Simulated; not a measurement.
# LaF3 (Na3As type): other levels of theory at one geometry

Task: rerun one cell of LaF3 (Na3As type) with changes to the functional and spin–orbit coupling, and weigh what each level gives against its time.

Method: DFT at several levels, plane waves, PAW.

1 further run of the same task is left out (set aside as unsound or not needed).

## (1) The system as given

The structure is hexagonal, space group P6_3/mmc (No. 194). Conventional cell: a = 4.198 Å, b = 4.198 Å, c = 7.385 Å, α = 90.00°, β = 90.00°, γ = 120.00°. La (site symmetry -6m2) has 11 F at 2.42 to 2.73 Å as nearest neighbours. F (site symmetry -6m2) has 3 La at 2.42 Å as nearest neighbours. F (site symmetry 3m) is surrounded by 4 La at 2.43 to 2.73 Å.

Coordinates:

```xyz
8
Lattice="4.1982 0.0000 0.0000 -2.0991 3.6357 0.0000 0.0000 0.0000 7.3846" Properties=species:S:1:pos:R:3 pbc="T T T"
La    0.0000    2.4238    1.8461
La    2.0991    1.2119    5.5384
F     0.0000    0.0000    1.8461
F     0.0000    0.0000    5.5384
F     0.0000    2.4238    6.8052
F     2.0991    1.2119    3.1129
F     2.0991    1.2119    0.5794
F     0.0000    2.4238    4.2717
```

An earlier run at PBE left this cell at 14.089 Å³/atom and 0.01 GPa (8×8×4 mesh), gap on the mesh 5.81 eV.

Levels to run: PBE+SOC; r²SCAN; PBEsol; LDA. Hardware: 4 threads of Arm Neoverse V1, shared host.

## (2) PBE+SOC

input.yaml

```yaml
crystal:
  lattice:
    - [4.1981500116, 1.0e-10, 0.0]
    - [-2.0990750058, 3.6357045589, 0.0]
    - [0.0, 0.0, 7.3845925415]
  atoms:
    - { symbol: La, position: [0.3333333333, 0.6666666667, 0.25] }
    - { symbol: La, position: [0.6666666667, 0.3333333333, 0.75] }
    - { symbol: F, position: [0.0, 0.0, 0.25] }
    - { symbol: F, position: [0.0, 0.0, 0.75] }
    - { symbol: F, position: [0.3333333333, 0.6666666667, 0.9215400707] }
    - { symbol: F, position: [0.6666666667, 0.3333333333, 0.4215400707] }
    - { symbol: F, position: [0.6666666667, 0.3333333333, 0.0784599293] }
    - { symbol: F, position: [0.3333333333, 0.6666666667, 0.5784599293] }
basis:
  ecutwfc: 420
  ecutrho_ratio: 4
kpoints:
  mp_grid: { grid: [8, 8, 4] }
hamiltonian:
  xc: pbe
scf:
  occupations: { method: gaussian, width: 0.05 }
output:
  forces: true
  stress: true
  eigenvalues: true
  populations: true
  hubbard: { sites: [{ species: La, l: f }] }
  dos: { projected: true, de: 0.02 }
  write_density: true
  write_potential: true
  elf: true
  volumetric_format: npy
magnetization:
  noncollinear: true
  spin_orbit: true
```

Run with:

```sh
dft run input.yaml --threads 4 --pin off --max-ram 8192MiB --backend cpu --events-out ev --progress --plain --runs-dir out
```

Log:

```text
Warning: RAYON_NUM_THREADS=4 ignored (pool sized by the plan → 4); use --threads N
La: projections on atomic orbitals take those of the free atom [Kr 4d10] 4f0 5s2 5p6 5d1 6s2, of charge +0.00 (hamiltonian.pseudopotentials.projection_atoms); the dataset's partial waves leave at most 8.5e-6 of an orbital's norm unspanned inside its sphere
Engine: dft, aarch64-unknown-linux-gnu
Pseudopotentials: kind: paw_fr
Pseudopotential: La, paw_fr, valence charge 11, recommended cutoff 420 eV (normal), La.paw#standard-fr
Pseudopotential: F, paw_fr, valence charge 7, recommended cutoff 420 eV (normal), F.paw#standard-fr
Functional definition: PBE
  parameter kappa = 0.804
  parameter beta = 0.06672455060314922
  exchange = pbe_x(kappa = kappa, mu = beta*pi^2/3)
  correlation = pbe_c(beta = beta)
non-collinear run that drives no moment, with spin-orbit: no starting moment large enough to seed its density (crystal.atoms[].spin), no starting occupations that ask for one, no magnetisation constraint and no magnetic field, so the semilocal B_xc is pinned to zero
Crystal: 8 atoms, lattice volume = 112.713 Å³
Basis set: ecut = 420 eV, 2179 PW (Γ), exchange–correlation on 60×60×100 points (8 copies of the dense FFT grid, shifted against one another)
Bands: 80, of which v1, the nominal top of the filled ones, is band 64 counted from 1 (63 counted from 0)
Symmetry: 24 space group operations + 24 with time reversal
Magnetic group: BNS 194.264 (UNI 1494), of the structure as read, at distance tolerance 4.8e-5 Å
k-points: 30 of 256
Projection manifold: j_resolved (fully-relativistic pseudo-atomic orbitals)
Non-local potential: La, projectors of the file, l = 0: 3, l = 1: 4, l = 2: 4, l = 3: 6
Non-local potential: F, projectors of the file, l = 0: 2, l = 1: 4, l = 2: 2
PAW form: soft (Blöchl's): semilocal exchange-correlation on the pseudo side does not see the compensation charge
PAW one-centre angular grid: La, 590 points (default); XC on 64 Gauss nodes
PAW one-centre angular grid: F, 110 points (default); XC on 64 Gauss nodes
Initial density: superposition of atomic densities (chi_scale 0.1, normalization cell, long waves kept (reshape's long-wave potential 0.00 eV rms))
Initial wavefunctions: pseudopotential atomic-orbital guess
Functional: x = pbe(κ = 0.804, μ = 0.2195149727645171), c = pbe(β = 0.06672455060314922)
SCF iter   1: F=—  HF=-17381.156944 eV  |F-HF|=—  |Δ(HF+E_count)|=         —  Δρ=1.32e-1  dr2=2.17e1  dr2_m=0.00e0 (ungated)  ethr=3.10e-3  |M|=0.00e0 ∫|m|=0.00e0 μB  |m|>n=0.0e0 m-floor=0.0e0 τ_xc=0.0e0  β_m=0.30  ⟨swp⟩=4.2  Hψ=5435  notcnv=0
preconditioner: auto → Resta (q_TF=auto, 2.483 Å⁻¹)  ε∞=8.5  [insulator: Δε(μ)=1.646 eV  Ē_g=9.893 eV  σ=0.050 eV  W_gap=1.00  n_scr=34 (ndim 8)  ℏωp=27.1 eV  f_vac=0.000  D(μ)=0.00/eV (n_scr^D=0)  ε∞_Penn≈8.5]
spin=Noncollinear: Resta preconditioning applied to the charge; magnetization (m_x, m_y, m_z) channels mix plain (no charge-response kernel on spin).
SCF iter   2: F=—  HF=-17377.718984 eV  |F-HF|=—  |Δ(HF+E_count)|=    3.44e0  Δρ=3.09e-2  dr2=1.80e0  dr2_m=0.00e0 (ungated)  ethr=3.10e-3  |M|=0.00e0 ∫|m|=0.00e0 μB  |m|>n=0.0e0 m-floor=0.0e0 τ_xc=0.0e0  β_m=0.33  ⟨swp⟩=3.0  Hψ=2744  notcnv=0  defer=16
SCF iter   3: F=—  HF=-17377.516888 eV  |F-HF|=—  |Δ(HF+E_count)|=   2.02e-1  Δρ=2.08e-2  dr2=8.35e-1  dr2_m=0.00e0 (ungated)  ethr=2.82e-3  |M|=0.00e0 ∫|m|=0.00e0 μB  |m|>n=0.0e0 m-floor=0.0e0 τ_xc=0.0e0  β_m=0.67  ⟨swp⟩=2.0  Hψ=1424  notcnv=0  defer=16
SCF iter   4: F=—  HF=-17377.348511 eV  |F-HF|=—  |Δ(HF+E_count)|=   1.68e-1  Δρ=8.65e-3  dr2=6.70e-2  dr2_m=0.00e0 (ungated)  ethr=1.30e-3  |M|=0.00e0 ∫|m|=0.00e0 μB  |m|>n=0.0e0 m-floor=0.0e0 τ_xc=0.0e0  β_m=0.65  ⟨swp⟩=4.3  Hψ=2749  notcnv=0  defer=16
SCF iter   5: F=—  HF=-17377.348431 eV  |F-HF|=—  |Δ(HF+E_count)|=   7.99e-5  Δρ=3.83e-3  dr2=1.94e-2  dr2_m=0.00e0 (ungated)  ethr=1.05e-4  |M|=0.00e0 ∫|m|=0.00e0 μB  |m|>n=0.0e0 m-floor=0.0e0 τ_xc=0.0e0  β_m=0.81  ⟨swp⟩=2.2  Hψ=2511  notcnv=0  defer=22
SCF iter   6: F=—  HF=-17377.354387 eV  |F-HF|=—  |Δ(HF+E_count)|=   5.96e-3  Δρ=1.01e-3  dr2=1.71e-3  dr2_m=0.00e0 (ungated)  ethr=3.03e-5  |M|=0.00e0 ∫|m|=0.00e0 μB  |m|>n=0.0e0 m-floor=0.0e0 τ_xc=0.0e0  β_m=0.82  ⟨swp⟩=2.0  Hψ=2389  notcnv=0  defer=18
SCF iter   7: F=—  HF=-17377.355629 eV  |F-HF|=—  |Δ(HF+E_count)|=   1.24e-3  Δρ=4.77e-4  dr2=2.99e-4  dr2_m=0.00e0 (ungated)  ethr=2.67e-6  |M|=0.00e0 ∫|m|=0.00e0 μB  |m|>n=0.0e0 m-floor=0.0e0 τ_xc=0.0e0  β_m=0.91  ⟨swp⟩=2.5  Hψ=2089  notcnv=0  defer=18
SCF iter   8: F=—  HF=-17377.356034 eV  |F-HF|=—  |Δ(HF+E_count)|=   4.05e-4  Δρ=1.59e-4  dr2=3.06e-5  dr2_m=0.00e0 (ungated)  ethr=4.67e-7  |M|=0.00e0 ∫|m|=0.00e0 μB  |m|>n=0.0e0 m-floor=0.0e0 τ_xc=0.0e0  β_m=0.95  ⟨swp⟩=2.0  Hψ=1914  notcnv=0  defer=18
SCF iter   9: F=—  HF=-17377.355691 eV  |F-HF|=—  |Δ(HF+E_count)|=   3.43e-4  Δρ=3.24e-5  dr2=1.00e-6  dr2_m=0.00e0 (ungated)  ethr=4.78e-8  |M|=0.00e0 ∫|m|=0.00e0 μB  |m|>n=0.0e0 m-floor=0.0e0 τ_xc=0.0e0  β_m=0.98  ⟨swp⟩=2.0  Hψ=2156  notcnv=0  defer=18
SCF iter  10: F=-17377.355691 eV  HF=-17377.355691 eV  |F-HF|=1.63e-8  |Δ(HF+E_count)|=   3.30e-8  Δρ=5.24e-6  dr2=4.03e-8  dr2_m=0.00e0 (ungated)  ethr=1.56e-10  |M|=0.00e0 ∫|m|=0.00e0 μB  |m|>n=0.0e0 m-floor=0.0e0 τ_xc=0.0e0  ⟨swp⟩=13.4  Hψ=9673  notcnv=0
SCF 1 converged in 10 iterations: F = -17377.355691 eV  dr2 = 4.03e-8
SCF converged after 10 iterations
Magnetization: |M| = 0.0000 μB,  M = (+0.0000, +0.0000, +0.0000) μB
Absolute magnetization: 0.0000 μB (∫|m|)
  site 0: m = (+0.0000, +0.0000, +0.0000) μB, |m| = 0.0000 μB  (R = 1.00 Å)
  site 1: m = (+0.0000, +0.0000, +0.0000) μB, |m| = 0.0000 μB  (R = 1.00 Å)
  site 2: m = (+0.0000, +0.0000, +0.0000) μB, |m| = 0.0000 μB  (R = 1.00 Å)
  site 3: m = (+0.0000, +0.0000, +0.0000) μB, |m| = 0.0000 μB  (R = 1.00 Å)
  site 4: m = (+0.0000, +0.0000, +0.0000) μB, |m| = 0.0000 μB  (R = 1.00 Å)
  site 5: m = (+0.0000, +0.0000, +0.0000) μB, |m| = 0.0000 μB  (R = 1.00 Å)
  site 6: m = (+0.0000, +0.0000, +0.0000) μB, |m| = 0.0000 μB  (R = 1.00 Å)
  site 7: m = (+0.0000, +0.0000, +0.0000) μB, |m| = 0.0000 μB  (R = 1.00 Å)
Free energy (F): -17377.355691 eV
Harris-Foulkes:  -17377.355691 eV  (|F-HF|=1.63e-8)
Internal energy: -17377.355691 eV  (E = F + TS)
E sigma→0 (E₀):  -17377.355691 eV
Fermi energy:    8.741049 eV
--- Per-component energies (eV) ---
  E_band       = -186.442032
  E_kinetic    = 1621.901461
  E_local      = -3828.344586  (includes V_loc(G=0)·N_el)
  E_nonlocal   = 631.454215
  E_hartree    = 1412.521208
  E_xc         = -759.348476
  E_vxc        = -910.962198  (∫ρ·V_xc dr)
  E_paw        = -12046.709447  (= ΣΔE_a)
  E_vpaw       = -525.548038  (= ΣTr[D̂ρ^β])
  E_aug_tail   = 0.012312  (compensation charges beyond the density's cutoff)
  E_ewald      = -4408.842378
  E_smearing   = -0.000000  (= −TS)
  E_closure    = -0.000000  (closes the sum)
  Σ components = -17377.355691   (vs F -17377.355691, Δ=0.00e0)
--- Forces (eV/Å), atoms counted from 1 ---
  atom   1  La    -0.00000000    -0.00000000     0.00000000
  atom   2  La     0.00000000     0.00000000     0.00000000
  atom   3  F      0.00000000     0.00000000     0.00000000
  atom   4  F      0.00000000    -0.00000000     0.00000000
  atom   5  F      0.00000000     0.00000000     0.00053621
  atom   6  F      0.00000000    -0.00000000     0.00053621
  atom   7  F      0.00000000    -0.00000000    -0.00053621
  atom   8  F     -0.00000000     0.00000000    -0.00053621
  max |Σ_I F_I| component: 1.39e-17 eV/Å
--- Stress (GPa, compression-positive) ---
        0.004921      -0.000000      -0.000000
       -0.000000       0.004921       0.000000
       -0.000000       0.000000       0.005489
  P = ⅓ Tr σ = 0.0051 GPa (0.051 kbar)
--- Band table (eV; the first three rows and the last of 30) ---
  k-point 0: bands = ["-23.1137", "-23.1137", "-23.0324", "-23.0324", "-14.6350", "-14.6350", "-14.6055", "-14.6055", "-14.3299", "-14.3299", "-14.0694", "-14.0694", "-13.7169", "-13.7169", "-13.5521", "-13.5521", "-8.2944", "-8.2944", "-8.1652", "-8.1652", "-5.9201", "-5.9201", "-5.8896", "-5.8896", "-5.8380", "-5.8380", "-5.5155", "-5.5155", "2.6635", "2.6635", "2.6861", "2.6861", "2.8262", "2.8262", "2.8782", "2.8782", "2.9984", "2.9984", "3.7625", "3.7625", "3.9432", "3.9432", "3.9794", "3.9794", "4.0314", "4.0314", "4.4046", "4.4046", "4.9161", "4.9161", "5.0914", "5.0914", "5.1459", "5.1459", "5.1841", "5.1841", "5.2256", "5.2256", "5.4275", "5.4275", "5.5341", "5.5341", "5.8811", "5.8811", "11.6655", "11.6655", "11.6910", "11.6910", "11.7207", "11.7207", "11.7257", "11.7257", "11.7284", "11.7284", "11.7693", "11.7693", "11.9288", "11.9288", "11.9522", "11.9522"]
  k-point 1: bands = ["-23.1020", "-23.1020", "-23.0445", "-23.0445", "-14.6395", "-14.6395", "-14.6148", "-14.6148", "-14.2895", "-14.2895", "-14.1128", "-14.1128", "-13.6842", "-13.6842", "-13.5635", "-13.5635", "-8.2756", "-8.2756", "-8.1834", "-8.1834", "-5.9082", "-5.9082", "-5.8520", "-5.8520", "-5.8501", "-5.8501", "-5.5887", "-5.5887", "2.6734", "2.6734", "2.6979", "2.6979", "2.7815", "2.7815", "2.8253", "2.8253", "3.2618", "3.2618", "3.9651", "3.9651", "4.0813", "4.0813", "4.0997", "4.0997", "4.1344", "4.1344", "4.3605", "4.3605", "4.7267", "4.7267", "4.8437", "4.8437", "4.9291", "4.9291", "5.2549", "5.2549", "5.3349", "5.3349", "5.3886", "5.3886", "5.5137", "5.5137", "5.5890", "5.5890", "11.6673", "11.6673", "11.6853", "11.6853", "11.6986", "11.6986", "11.7126", "11.7126", "11.7549", "11.7549", "11.7736", "11.7736", "11.9421", "11.9421", "11.9492", "11.9492"]
  k-point 2: bands = ["-23.0734", "-23.0734", "-23.0734", "-23.0734", "-14.6332", "-14.6332", "-14.6332", "-14.6332", "-14.2030", "-14.2030", "-14.2030", "-14.2030", "-13.6136", "-13.6136", "-13.6136", "-13.6136", "-8.2291", "-8.2291", "-8.2291", "-8.2291", "-5.8793", "-5.8793", "-5.8793", "-5.8793", "-5.7380", "-5.7380", "-5.7380", "-5.7380", "2.7120", "2.7120", "2.7120", "2.7120", "2.7432", "2.7432", "2.7432", "2.7432", "3.8522", "3.8522", "3.8522", "3.8522", "4.2803", "4.2803", "4.2803", "4.2803", "4.4017", "4.4017", "4.4017", "4.4017", "4.4796", "4.4796", "4.4796", "4.4796", "4.8855", "4.8855", "4.8855", "4.8855", "5.3678", "5.3678", "5.3678", "5.3678", "5.4505", "5.4505", "5.4505", "5.4505", "11.6744", "11.6744", "11.6744", "11.6744", "11.6957", "11.6957", "11.6957", "11.6957", "11.7721", "11.7721", "11.7721", "11.7721", "11.9445", "11.9445", "11.9445", "11.9445"]
  k-point 29: bands = ["-22.9592", "-22.9592", "-22.9592", "-22.9592", "-14.9727", "-14.9727", "-14.9352", "-14.9352", "-14.2322", "-14.2322", "-14.2176", "-14.2176", "-13.7669", "-13.7669", "-13.7669", "-13.7669", "-8.3042", "-8.3042", "-7.9769", "-7.9769", "-6.1149", "-6.1149", "-5.8337", "-5.8337", "-5.5504", "-5.5504", "-5.4349", "-5.4349", "2.9942", "2.9942", "3.0092", "3.0092", "3.1362", "3.1362", "3.1676", "3.1676", "3.9711", "3.9711", "4.1160", "4.1160", "4.3242", "4.3242", "4.3246", "4.3246", "4.4398", "4.4398", "4.4519", "4.4519", "4.5720", "4.5720", "4.5728", "4.5728", "4.9297", "4.9297", "4.9599", "4.9599", "5.1944", "5.1944", "5.2015", "5.2015", "5.4941", "5.4941", "5.5120", "5.5120", "11.6062", "11.6062", "11.6681", "11.6681", "11.6779", "11.6779", "11.7433", "11.7433", "11.7570", "11.7570", "11.7760", "11.7760", "11.8929", "11.8929", "11.9170", "11.9170"]
--- Löwdin populations: 8 sites ---
  site symbol       q [e]
     0     La      9.6899
     1     La      9.6899
     2      F      7.3719
     3      F      7.3719
     4      F      7.4384
     5      F      7.4384
     6      F      7.4384
     7      F      7.4384
  spilling = 0.001917 (of n_electrons = 64.000000)
--- Occupation matrices: 2 shells (Löwdin-built; ε = 2.00e-2, provisional) ---
  La0 f_4F: site group D3h (-6m2)
  La0 f_4F spinor Tr n = 0.2368  λ = 0.010 0.010 0.011 0.011 0.011 0.011 0.014 0.014 0.014 0.014 0.026 0.026 0.032 0.032  [14× z3 0.14 E1/2(0.43)]
  La1 f_4F: site group D3h (-6m2)
  La1 f_4F spinor Tr n = 0.2368  λ = 0.010 0.010 0.011 0.011 0.011 0.011 0.014 0.014 0.014 0.014 0.026 0.026 0.032 0.032  [14× z3 0.14 E1/2(0.43)]
  Tr n, λ and their labels are of the run-group-symmetrised matrices; stabiliser: 48 of 48 elements of G0×{1,Θ} (closed), max defect 1.6e-16 at τ = 4.2e-3
```

Wall time 28 s (4 threads of Arm Neoverse V1, shared host); peak memory 1.1 GiB.

Read off: volume 14.089 Å³/atom, pressure 0.01 GPa, gap on the mesh 5.72 eV.

Counts of states by energy window, in eV from the valence-band top:

| from | to | total | F 2p | La 5d | La 4f |
| --- | --- | --- | --- | --- | --- |
| -7 | -6 | 0.00 | 0.00 | 0.00 | 0.00 |
| -6 | -5 | 0.00 | 0.00 | 0.00 | 0.00 |
| -5 | -4 | 0.00 | 0.00 | 0.00 | 0.00 |
| -4 | -3 | 1.48 | 1.18 | 0.26 | 0.01 |
| -3 | -2 | 10.19 | 8.75 | 0.92 | 0.13 |
| -2 | -1 | 12.57 | 11.58 | 0.46 | 0.16 |
| -1 | 0 | 11.76 | 11.25 | 0.17 | 0.14 |
| 0 | 1 | 0.00 | 0.00 | 0.00 | 0.00 |
| 1 | 2 | 0.00 | 0.00 | 0.00 | 0.00 |
| 2 | 3 | 0.00 | 0.00 | 0.00 | 0.00 |
| 3 | 4 | 0.00 | 0.00 | 0.00 | 0.00 |
| 4 | 5 | 0.00 | 0.00 | 0.00 | 0.00 |

Density in a lattice plane of the grid's cell (edges 4.20 and 7.38 Å, at 0.333 of the third edge), which holds La and F.

Values in e/Å³, 12 rows by 6 columns:
```
 0.06  0.09  0.06  0.16  0.41  0.16
 0.10  0.09  0.10  0.95  1.62  0.95
 0.16  0.11  0.16  1.51  1.35  1.51
 0.10  0.09  0.10  0.96  1.60  0.95
 0.06  0.09  0.06  0.17  0.43  0.17
 0.05  0.05  0.05  0.44  2.73  0.44
 0.06  0.04  0.06  1.30 13.27  1.29
 0.10  0.19  0.10  0.35  1.76  0.35
 0.16  0.39  0.16  0.08  0.14  0.08
 0.10  0.19  0.10  0.35  1.61  0.34
 0.06  0.04  0.06  1.34 13.73  1.33
 0.05  0.05  0.05  0.43  2.37  0.42
```
Columns run along the first of these edges and rows up along the second, over one cell in 6 and 12 even steps from the bottom left corner. Atoms in the plane (fractional): La at (0.67, 0.75), F at (0.67, 0.42), F at (0.67, 0.08).

ELF in the same plane.

Ten even steps from '0' (0.02) to '9' (0.86):
```
01110001233200
00000002455310
00000048999982
00000189744895
00000299400696
00000189734895
00000049999982
00100002455310
00110001233200
00000026899851
00000048977983
00000048967983
00000017999851
01110001455300
01221000000000
01110002455310
00000016999851
00000048967983
00000058977983
00000026999851
```
Columns run along the first of these edges and rows up along the second, over one cell in 14 and 20 even steps from the bottom left corner. Atoms in the plane (fractional): La at (0.67, 0.75), F at (0.67, 0.42), F at (0.67, 0.08).

Both are smooth fields of the valence electrons: close to the nuclei they are not physical.

Maxima of ELF outside the ion cores: 0.82 in the shell around F, 0.6 Å from F.

(Continued in part 2 of 2.)
